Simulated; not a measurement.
## Energy ranking of HfAl2N3 structures

The calculation used DFT PBE, scalar-relativistic, plane waves, PAW. Settings: cutoff 420 eV, Γ-centred meshes spaced at most about 0.3 Å⁻¹, and about 0.25 Å⁻¹ or finer for metals (2π included), Gaussian smearing. No spin polarisation.

The zero of energy is the elements' standard structures at the same level (N₂ as a molecule); no fitted shifts are applied.

All energies are static (0 K, no zero-point motion). Larger cells and other orderings weren't all tried, so the list isn't exhaustive. Spin–orbit coupling, which can matter for Hf, is left out. A magnetic state wasn't ruled out in cells without spin, among them P-3m1 at 9.6 Å³/atom, I4/mmm.

Invented guesses were relaxed alike, and ends that match in structure were merged. ΔE counts from the first row. Coordination counts N atoms around Al and Hf (those within 1.25 times the shortest such distance or 1.15 times the sum of covalent radii; a plus sign parts nearer from farther groups). The ends were matched against large subsets of the Crystallography Open Database and the Materials Project, so a missing match doesn't prove that a structure is unreported.

| # | reached from | type and space group | atoms | Å³/atom | coordination | ΔE (meV/atom) | gap on mesh (eV) | in databases |
| --- | --- | --- | --- | --- | --- | --- | --- | --- |
| 1 | Hf and Al ordered on rock salt sites | P-3m1 (No. 164) | 6 | 9.6 | Hf 6, Al 6 | 0 | 0.00 | no match |
| 2 | Hf and Al ordered on rock salt sites | I4/mmm (No. 139) | 6 | 9.9 | Hf 6, Al 1+5 | 111 | 0.00 | no match |
| 3 | Hf/Al ordered on a cell of HfN | P-3m1 (No. 164) | 12 | 10.1 | Hf 6, Al 6 | 319 | 0.00 | no match |
| 4 | Hf/Al ordered on a cell of HfN | P6_3/mmc (No. 194) | 12 | 10.0 | Hf 6, Al 6 | 339 | 0.00 | no match |

The lowest: Space group P-3m1 (No. 164), trigonal, a = 2.980 Å, c = 7.516 Å. Around Hf lie 6 N at 2.26 Å, 6 Hf at 2.98 Å and 6 Al at 3.10 Å; Al has 6 N at 2.05–2.08 Å, 9 Al at 2.91–2.98 Å and 3 Hf at 3.10 Å; around N on a site of symmetry 3m lie 3 Al at 2.05 Å and 3 Hf at 2.26 Å; N on a site of symmetry -3m is surrounded by 6 Al at 2.08 Å. Its energy over the elements is −1.20 eV/atom. A negative formation energy is needed for stability but isn't enough: competing phases decide. An observed structure of this formula, if there is one, may be missing.

```cif
data_structure
_symmetry_space_group_name_H-M 'P 1'
_symmetry_Int_Tables_number 1
_cell_length_a 2.9802
_cell_length_b 2.9802
_cell_length_c 7.5161
_cell_angle_alpha 90.000
_cell_angle_beta 90.000
_cell_angle_gamma 120.000
_cell_volume 57.81
loop_
_atom_site_label
_atom_site_type_symbol
_atom_site_fract_x
_atom_site_fract_y
_atom_site_fract_z
_atom_site_occupancy
Hf1 Hf 0.00000 0.00000 0.50000 1
Al1 Al 0.66667 0.33333 0.84363 1
Al2 Al 0.33333 0.66667 0.15637 1
N1 N 0.33333 0.66667 0.69438 1
N2 N 0.66667 0.33333 0.30562 1
N3 N 0.00000 0.00000 0.00000 1
```

The second: Space group I4/mmm (No. 139), tetragonal, a = 3.050 Å, c = 12.828 Å. Hf has 6 N at 2.16–2.25 Å, 4 Hf at 3.05 Å and 8 Al at 3.08 Å; Al is surrounded by 1 N at 1.96 Å, 5 N at 2.16–2.20 Å, 8 Al at 2.94–3.05 Å and 4 Hf at 3.08 Å; around N on a site of symmetry 4mm lie 1 Al at 1.96 Å, 4 Al at 2.16 Å and 1 Hf at 2.25 Å; around N on a site of symmetry 4/mmm lie 4 Hf at 2.16 Å and 2 Al at 2.20 Å. Counting N atoms around Al and Hf, the first has Hf 6, Al 6 and the second has Hf 6, Al 1+5. Cells relaxed within their symmetry can be saddle points.

```xyz
6
Lattice="-1.5248 1.5248 6.4140 1.5248 -1.5248 6.4140 1.5248 1.5248 -6.4140" Properties=species:S:1:pos:R:3 pbc="T T T"
Hf    0.0000    0.0000    0.0000
Al    0.0000    0.0000    8.6189
Al    0.0000    0.0000    4.2090
N     0.0000    0.0000    2.2499
N     0.0000    0.0000   10.5780
N     0.0000    0.0000    6.4140
```

Some structure types and database cells were kept out of the candidates from the start, so a known form may be missing.
